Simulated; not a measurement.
## Notes on Cs₂CaInF₅

```
Cs In Ca F
1.0
    -0.03664    4.42639    4.40229
     4.36551   -0.02292    4.38856
     4.36171    4.40886   -0.01912
Cs In Ca F
2 1 1 5
Direct
  0.21528 0.27460 0.26680
  0.75640 0.72520 0.73246
  0.98151 0.99241 0.98473
  0.49378 0.47117 0.51611
  0.82323 0.19863 0.20067
  0.25256 0.77316 0.71924
  0.75445 0.23932 0.76811
  0.20457 0.25390 0.76494
  0.75447 0.77124 0.21743
```

Method: r2SCAN, no spin polarisation; PAW, plane waves to 500 eV, 4×4×4 (shifted by 0.5, 0.5, 0.5 steps) mesh, fermi-dirac occupations (width 0.1 eV), atoms fixed.

**Question.** Which element gives electrons and which takes them?

**Answer.** Bader charges in e: Cs +0.78, Ca +1.57, In +1.15, F -0.87 to -0.83. In the mean Ca gives up most and F takes most.

**Question.** Is the cell too large or too small?

**Answer.** The pressure is 12.0 GPa (compression positive), so with the atoms held at these fractions the cell would first expand; the forces are large, so a full relaxation may end otherwise. The principal stresses 6.8, 12.6, 16.7 GPa differ, so its shape would change too.

**Question.** What do density and ELF say about some of the short contacts?

**Answer.** In–F at 1.88 Å: least valence density 0.84 e/Å³ and ELF 0.15 there. Ca–F at 2.24 Å: least valence density 0.31 e/Å³ and ELF 0.07 there, a closed-shell (ionic or weak) contact. Cs–F at 2.88 Å: least valence density 0.13 e/Å³ and ELF 0.05 there, a closed-shell (ionic or weak) contact. These are pseudo-fields; inside the PAW spheres they differ from the all-electron ones.

**Question.** Where is the largest force?

**Answer.** The largest is on F5: 6.66 eV/Å, components (6.65, -0.08, 0.11). It makes 170° with the line to a nearest neighbour, In3 at 1.88 Å, pointing away from it.

**Question.** Is it stable against the elements?

**Answer.** -2.59 eV an atom against the elements' usual phases (free molecules for gases, crystals otherwise, with no correction for O₂ or N₂), so it is bound against them; other compounds may still compete. Relaxing would lower it.

**Question.** What is the band gap?

**Answer.** The gap on the k mesh is 0.99 eV; the mesh may miss the band edges, so the true gap of this level can be smaller.

Origin: a cell with a point defect, so it need not be a known compound. Caveats: an odd or shifted mesh can miss the band edges, so this level's true gap may be smaller; atoms or cell far from equilibrium.

Run time: the run behind this (9 atoms in its input) took 82 s of wall time on 2 threads (processor not recorded). The program was a development build.
